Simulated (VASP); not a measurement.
# Li2S in VASP: one cell, several levels of theory

Aim: gap, levels, forces and stress of Li2S (antifluorite), under -1.5 % strain along z alone at fixed geometry. Runs: PBE, r2SCAN.

Program: VASP 6.6.1. PAW datasets, plane waves. Computed at 0 K without zero-point motion; spin polarisation is off.

**1. The structure to begin with**

The cell comes from an earlier relaxation with r2SCAN in another program, then strained, with the atoms relaxed again.

Space group I4/mmm (No. 139), tetragonal; conventional cell a = 4.024 Å, c = 5.605 Å, 15.13 Å³ an atom. S has 8 Li at 2.45 Å; Li has 4 S at 2.45 Å and 2 Li at 2.80 Å.

The structure in full:

Space group I4/mmm (No. 139). a = 4.024 Å, b = 4.024 Å, c = 5.605 Å, α = 90.00°, β = 90.00°, γ = 90.00°
```json
{"atom": "S", "site": "2a", "symmetry": "4/mmm", "x": "0.0000", "y": "0.0000", "z": "0.0000"}
{"atom": "Li", "site": "4d", "symmetry": "-4m2", "x": "0.0000", "y": "0.5000", "z": "0.2500"}
```

**2. PBE at this geometry**

File INCAR:

```
ENCUT = 520.000000
SIGMA = 0.020000
EDIFF = 1.00e-07
GGA = PE
PREC = Accurate
IBRION = -1
ISIF = 2
ISMEAR = -1
NBANDS = 13
NELM = 120
NSW = 0
LASPH = .TRUE.
LCHARG = .FALSE.
LWAVE = .FALSE.
LREAL = .FALSE.
```

File KPOINTS:

```
KPOINTS created by Atomic Simulation Environment
0
Gamma
8 8 8
0 0 0
```

File KPOINTS_OPT:

```
special points
7
Reciprocal
0.0000000000 0.0000000000 0.0000000000 1
0.5000000000 0.0000000000 0.5000000000 1
0.6250000000 0.2500000000 0.6250000000 1
0.3750000000 0.3750000000 0.7500000000 1
0.5000000000 0.5000000000 0.5000000000 1
0.5000000000 0.2500000000 0.7500000000 1
0.5000000000 0.5000000000 0.0000000000 1
```

File POSCAR:

```
S  Li
 1.0000000000000000
     0.0000000000000000    2.8452942165000001    2.8026148032000000
     2.8452942165000001    0.0000000000000000    2.8026148032000000
     2.8452942165000001    2.8452942165000001    0.0000000000000000
 S   Li
   1   2
Cartesian
  0.0000000000000000  0.0000000000000000  0.0000000000000000
  1.4226471082500001  1.4226471082500001  1.4013074016000000
  4.2679413247499998  4.2679413247499998  4.2039222047999996
```

Potentials: the recommended PBE PAW datasets, 12 valence electrons in the neutral cell.

The run is started by

```console
mpirun -np 1 vasp_std
```

**3. r2SCAN at this geometry**

File INCAR:

```
ENCUT = 520.000000
SIGMA = 0.010000
EDIFF = 1.00e-07
ALGO = Normal
METAGGA = R2SCAN
PREC = Accurate
IBRION = -1
ISIF = 2
ISMEAR = 0
NBANDS = 13
NELM = 120
NSW = 0
LASPH = .TRUE.
LCHARG = .TRUE.
LELF = .TRUE.
LWAVE = .FALSE.
LREAL = .FALSE.
```

KPOINTS is that of step 2.

KPOINTS_OPT is that of step 2.

POSCAR is that of step 2.

Q: Predict the outcome of this session. Wanted: for each run, gap; pressure.

The runs gave:

```
 level  gap (eV)  pressure (GPa)
   PBE      3.30            0.89
r2SCAN      3.77            0.52
```

In words: The gap spans 3.30 eV (PBE) to 3.77 eV (r2SCAN).

Wall-clock times with 3 atoms in the input: PBE single point, 35 s; r2SCAN single point, 2.2 min. They ran on one MPI rank of Intel Xeon Platinum 8488C. The times give a sense of scale, and aren't a controlled comparison. The hosts were shared with other jobs.
